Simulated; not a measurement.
Density of states of a HfCrIrPd cell (elements on a bcc lattice, relaxed), per eV and atom, broadened by Gaussian smearing of width 0.1 eV and averaged over bins of 0.3 eV, from 8 eV under the Fermi level at most up to where the solved bands end.

Theory: DFT PBE, scalar-relativistic, plane waves, PAW.

Settings: cutoff 420 eV, Γ-centred mesh 7×6×4 on the computed 16-atom cell, Gaussian smearing of 0.10 eV; collinear spin from starting moments 3.12 -2.86 -3.22 3.15 0 0 0 0 0 0 0 0 0 0 0 0 μB.

```
Cr Pd Hf Ir
1.0
     5.79276    0.09046   -0.02306
     0.09027    5.72690   -0.03265
    -0.02377   -0.03150    7.74466
Cr Pd Hf Ir
4 4 4 4
Direct
  0.49178 0.00732 0.00885
  0.00840 0.49527 0.00220
  0.98723 0.99036 0.49770
  0.00839 0.50221 0.49760
  0.49937 0.01214 0.49587
  0.75424 0.25372 0.25403
  0.24929 0.75867 0.25156
  0.75354 0.75030 0.25128
  0.98243 0.98809 0.00985
  0.51623 0.51304 0.99877
  0.24674 0.22309 0.73936
  0.51374 0.51970 0.49961
  0.24508 0.25975 0.23830
  0.76151 0.24336 0.75083
  0.24323 0.73451 0.75419
  0.75802 0.75528 0.75190
```

```tsv
E − E_F (eV)	total	Pd 4d	Ir 5d	Cr 3d	Hf 5d
-7.90	0.049	0.000	0.000	0.000	0.000
-7.60	0.067	0.000	0.001	0.000	0.001
-7.30	0.068	0.001	0.001	0.000	0.001
-7.00	0.103	0.002	0.002	0.001	0.002
-6.70	0.105	0.003	0.003	0.001	0.004
-6.40	0.160	0.006	0.006	0.002	0.008
-6.10	0.158	0.009	0.008	0.003	0.011
-5.80	0.246	0.027	0.020	0.008	0.024
-5.50	0.477	0.125	0.071	0.025	0.069
-5.20	0.797	0.296	0.147	0.049	0.114
-4.90	1.312	0.582	0.261	0.087	0.166
-4.60	1.568	0.742	0.364	0.117	0.169
-4.30	1.444	0.686	0.378	0.117	0.150
-4.00	1.442	0.614	0.444	0.126	0.169
-3.70	1.428	0.612	0.452	0.127	0.161
-3.40	1.379	0.586	0.460	0.124	0.132
-3.10	1.544	0.698	0.491	0.144	0.124
-2.80	1.587	0.679	0.525	0.165	0.121
-2.50	1.446	0.526	0.524	0.176	0.117
-2.20	1.269	0.376	0.483	0.196	0.117
-1.90	1.235	0.291	0.453	0.259	0.124
-1.60	1.280	0.229	0.408	0.397	0.138
-1.30	1.349	0.193	0.364	0.539	0.146
-1.00	1.188	0.148	0.276	0.522	0.133
-0.70	1.070	0.121	0.234	0.457	0.135
-0.40	0.827	0.079	0.167	0.319	0.140
-0.10	0.670	0.059	0.116	0.250	0.137
0.20	0.724	0.060	0.116	0.277	0.173
0.50	0.845	0.059	0.128	0.336	0.228
0.80	0.859	0.055	0.122	0.350	0.233
1.10	0.874	0.054	0.114	0.378	0.216
```

The columns after the total are the largest Löwdin projections on the valence shells of the potentials, so they needn't add up, and the weight of a shell that a potential lacks goes to other orbitals. The cell has no gap on the mesh.

Spin-orbit coupling is left out, which matters for the bands of heavy elements.

Cost: 2 runs of about 22 core-minutes in all (earlier runs that led there not counted), on AMD EPYC 9R45 (Zen 5) (shared hosts).